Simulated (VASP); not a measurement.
Wanted: the native input for a VASP 6.6.1 run.

| Item | Value |
| --- | --- |
| Task | relaxation of the atoms |
| Functional | LDA |
| Potentials or basis | VASP PAW LDA potentials, release 64 (F) |
| Cutoff | 600 eV |
| k mesh | 1 × 1 × 1 |
| Occupations | gaussian, width 0.01 eV |
| Spin | no spin polarisation |
| Further INCAR settings | ALGO = Normal; EDIFF = 1e-07; ISYM = 0; IBRION = 2; EDIFFG = -0.005; NSW = 30 |

The structure of F2 lies in POSCAR:

```
F
1.0
   12.0000000000      0.0000000000      0.0000000000
    0.0000000000     12.4000000000      0.0000000000
    0.0000000000      0.0000000000     13.0000000000
F
2
Direct
    0.5000000000      0.5000000000      0.4456923077
    0.5000000000      0.5000000000      0.5543076923
```

One way to write it, as run:

INCAR

```
ALGO = Normal ; EDIFF = 1E-7
EDIFFG = -0.005 ; ENCUT = 600
GGA = CA ; IBRION = 2
ISIF = 2 ; ISMEAR = 0
ISYM = 0 ; LASPH = T
LCHARG = F ; LREAL = F
LWAVE = F ; NELM = 80
NSW = 30 ; PREC = Accurate
SIGMA = 0.01
```

KPOINTS

```
k-points
0
Gamma
  1 1 1
```

Potentials or basis: VASP PAW LDA potentials, release 64 (F).

Command:

```console
$ cat potpaw_LDA.64/F/POTCAR > POTCAR
$ mpirun -np 1 vasp_std > vasp.out
```

It gave:

```json
{
  "Energy gained by relaxing": "1.8 meV/atom",
  "Ionic steps": "3",
  "Gap between the frontier levels": "3.52 eV"
}
```

Wall time 2.7 min on 1 thread of Intel(R) Xeon(R) Platinum 8559C (Emerald Rapids), with other jobs on the host, peak memory 1 GiB.
